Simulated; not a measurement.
Level of theory: DFT PBE, scalar-relativistic, plane waves, PAW. All cells share a 420 eV cutoff and Γ-centred k meshes spaced at most about 0.3 Å⁻¹ (about 0.25 or finer for metals, 2π included). No spin polarisation.

These are static total energies at zero pressure.

Question: Order these relaxed structures of As3Se2 by energy, lowest first, with the energy over the lowest of them.
A.

```
CELL_PARAMETERS angstrom
5.65362 -1.77649 0.00000
5.65362 1.77649 0.00000
-2.30882 0.00000 18.41988
ATOMIC_POSITIONS crystal
As 0.59469 0.59469 0.87903
As 0.78768 0.78768 0.96134
As 0.40531 0.40531 0.12097
As 0.21232 0.21232 0.03866
As 0.89990 0.89990 0.46471
As 0.10010 0.10010 0.53529
Se 0.14775 0.14775 0.79861
Se 0.85225 0.85225 0.20139
Se 0.45240 0.45240 0.38358
Se 0.54760 0.54760 0.61642
```

B.

```
CELL_PARAMETERS angstrom
3.04410 -2.43876 0.00000
3.04410 2.43876 0.00000
-0.01542 0.00000 7.89674
ATOMIC_POSITIONS crystal
As 0.88343 0.88343 0.31550
As 0.11657 0.11657 0.68450
As 0.50000 0.50000 0.50000
Se 0.28678 0.28678 0.18415
Se 0.71322 0.71322 0.81585
```

C.

```
CELL_PARAMETERS angstrom
1.86317 1.07570 9.55068
-1.86317 1.07570 9.55068
0.00000 -2.15140 9.55068
ATOMIC_POSITIONS crystal
As 0.60891 0.60891 0.60891
As 0.39109 0.39109 0.39109
As 0.00000 0.00000 0.00000
Se 0.22090 0.22090 0.22090
Se 0.77910 0.77910 0.77910
```

D.

```
CELL_PARAMETERS angstrom
4.74862 0.00000 0.00000
-2.37431 4.11243 0.00000
0.00000 0.00000 5.69711
ATOMIC_POSITIONS crystal
As 0.00000 0.00000 0.72107
As 0.00000 0.00000 0.27893
As 0.66667 0.33333 0.00000
Se 0.66667 0.33333 0.50000
Se 0.33333 0.66667 0.00000
```

Answer: A (0 meV/atom), C (122 meV/atom), B (261 meV/atom), D (536 meV/atom). Forms: A C2/m; C R-3m; B C2/m; D P-6m2. Counting Se atoms around As (those within 1.25 times the shortest such distance or 1.15 times the sum of covalent radii; a plus sign parts nearer from farther groups; the shortest distance is added where it exceeds 1.18 times the sum of covalent radii; a slash parts the counts of unlike sites): A has As 2/2+1 from 3.7 Å; C has As 3/6 from 3.9 Å; B has As 2/3; D has As 5/6 from 3.0 Å. A holds As–As chains (shortest 2.47 Å); D holds As–As pairs (shortest 2.52 Å) (bonds between like non-metal atoms; other contacts aren't counted). All come from invented guesses.

No dispersion correction is applied, so the spacing and binding between layers, chains or molecules are poorly described (C2/m at 37.0 Å³/atom, R-3m, C2/m at 23.4 Å³/atom), and this can change margins and order among such cells. In R-3m, C2/m at 23.4 Å³/atom, P-6m2 an odd number of electrons in the primitive cell allows no gap without spin; a larger cell or a magnetic state could open one. Cells relaxed within their symmetry can be saddle points. Some types were kept out of the candidates beforehand, so the set may lack a known form.
